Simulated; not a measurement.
## An added O started as a split pair with an O atom in rocksalt SrO, 65 atoms, charge −2

All numbers come from an electronic-structure code (PAW, plane waves, no spin–orbit coupling) at the single k point (¼, ¼, ¼) without its symmetry partners. The atoms were relaxed with PBEsol in a fixed cell; other functionals are single points on those atoms unless said otherwise. The valence top and gap of the host come from its small cell on a dense mesh, with the band extrema sought between the mesh points, lined up by the mean potential, PBEsol gap 3.20 eV, HSE06 gap 4.79 eV. The charge correction uses an assumed dielectric constant of 14.5.

Cell: a = 10.245 Å, b = 10.245 Å, c = 10.245 Å, α = 90.00°, β = 90.00°, γ = 90.00°.

Nearest atoms after relaxation, from the placed atom (for vacancies from the middle of the vacant sites): Sr at 2.35 Å, Sr at 2.35 Å, Sr at 2.35 Å, O at 2.66 Å, Sr at 2.84 Å, Sr at 2.84 Å, Sr at 2.84 Å, O at 3.33 Å.

Chemical potentials μ are those of reference phases of the elements at zero temperature by the same functional (the usual solids, diamond for C, grey Sn, and the molecules H2, N2, O2, F2, Cl2, Br2 and S8).

| functional | E(defect) − E(host) − Σ nμ + q·E_VBM (eV) | monopole (eV) | alignment (eV) | formation energy at E_F = VBM (eV) | moment (μB) | wall time, shared host |
| --- | --- | --- | --- | --- | --- | --- |
| PBEsol | 4.21 | 0.55 | -0.02 | 4.74 | 0 (no spin) | 14 s on NVIDIA GB300 (relaxation) |
| HSE06 | 6.70 | 0.55 | 0.00 | 7.25 | 0 (no spin) | 24 s on NVIDIA GB300 |

Q: How does the monopole term follow by hand for this cubic cell?

A: q²·α·e²/(4πε₀)/(2εL) with the Madelung constant α = 2.837 and e²/4πε₀ = 14.40 eV·Å: 4 × 2.837 × 14.40 / (2 × 14.5 × 10.245) = 0.55 eV.

HSE06 one-electron levels near the gap (the ten most localised at most), from the host's valence top, not corrected for the charge's images:

```csv
level (eV),spin,filling,atoms sharing it,element of the atom with most weight
-0.15,both,2.00,9.6,O
-0.14,both,2.00,8.9,O
-0.03,both,2.00,6.5,O
-0.03,both,2.00,6.5,O
-0.01,both,2.00,8.9,O
0.04,both,2.00,7.4,O
0.04,both,2.00,7.4,O
1.23,both,2.00,2.8,O
1.23,both,2.00,2.9,O
1.23,both,2.00,2.9,O
```

All elements are taken at their own reference at once; growth conditions shift these energies, within the limits that competing phases set.

One k point and a cell of this size can leave errors of several tenths of an eV in such numbers.
